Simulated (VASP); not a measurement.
Input of a VASP 6.6.1 run:

File INCAR:

```
SYSTEM = AsH3
PREC = Accurate
ENCUT = 400
EDIFF = 1E-7
ISMEAR = 0
SIGMA = 0.01
LREAL = .FALSE.
LASPH = .TRUE.
NELM = 80
ALGO = Normal
ISIF = 2
LWAVE = .FALSE.
LCHARG = .FALSE.
GGA = PE
IVDW = 11
NBANDS = 12
ISYM = 0
```

The input KPOINTS:

```
Automatic mesh
0
G
  1 1 1
  0 0 0
```

The input POSCAR:

```
AsH3                                    
1.0
   12.5572003111      0.0000000000      0.0000000000
    0.0000000000     13.0572003111      0.0000000000
    0.0000000000      0.0000000000     13.5572003111
  As              H             
     1     3
Selective dynamics
Direct
     0.5242353622000024    0.5072092103999992    0.4572508723000013   F   F   F
     0.5232520820333039    0.4114908037455250    0.5235243882956855   T   T   T
     0.5477478238870046    0.5751597638262167    0.5474368768548691   T   T   T
     0.4038029111756331    0.5213238326008973    0.4734786744177568   T   T   T
```

Potentials or basis: VASP PAW PBE potentials, release 64 (As, H).

The run is started by

```sh
$ cat potpaw_PBE.64/As/POTCAR potpaw_PBE.64/H/POTCAR > POTCAR
$ mpirun -np 4 vasp_gam > vasp.out
```

Q: Predict the largest force.

A: 0.080 eV/Å.

Q: Estimate the gap between the frontier levels.

A: 6.00 eV.

Q: What does it give for the dispersion energy per atom?

A: -0.001 eV.

Forces in eV/Å, atoms in the order of the input:
```
As  -0.037 -0.006  0.071
H    0.018 -0.015 -0.022
H    0.023  0.016 -0.017
H   -0.004  0.005 -0.032
```

Expect the measured gap to be larger: semilocal functionals such as PBE lack the derivative discontinuity.

Cost: the PBE+D3 single point behind this (4 atoms in its input) took 21 s of wall time on 4 MPI ranks of Intel Xeon Platinum 8488C (Sapphire Rapids). The host was shared with other jobs, which can slow a run.
